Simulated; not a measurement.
The cell below belongs to a search over invented structures; it isn't taken from experiment.

Input and command of a plane-wave DFT calculation:

```yaml
crystal:
  lattice:
    - [4.55002538, 0.0, 0.0]
    - [0.0, 2.20343334, 5.71801875]
    - [0.0, -2.20343334, 5.71801875]
  atoms:
    - { symbol: Cd, position: [0.0, 0.8585881, 0.8585881] }
    - { symbol: Cd, position: [0.5, 0.142526, 0.142526] }
    - { symbol: Te, position: [0.5, 0.43366233, 0.43366233] }
    - { symbol: O, position: [0.0, 0.56522357, 0.56522357] }
basis:
  ecutwfc: 420
kpoints:
  mp_grid: { grid: [3, 4, 4] }
hamiltonian:
  xc: pbe
scf:
  occupations: { method: gaussian, width: 0.15 }
  lower_state_search: "off"
output:
  forces: true
  stress: true
  eigenvalues: true
relax:
  adjacent_minimum: "off"
  f_tol: 0.08
  max_steps: 16
  cell: { stress_tol: 0.8 }
```

```bash
dft run input.yaml --threads 1 --pin off --max-ram 2560MiB --backend cpu --events-out ev --progress --plain --runs-dir out
```

Processor: Intel(R) Xeon(R) Processor @ 2.70GHz, 1 thread, on a host shared with other jobs.

**Question.** Estimate time, memory and problem size.

**Answer.** About 110 s, peak memory 0.42 GiB. It solves 38 bands at 14 k points (after reduction by symmetry) with about 1735 plane waves (on the last cell), in 116 SCF iterations over 17 ionic steps, the closing evaluation included.
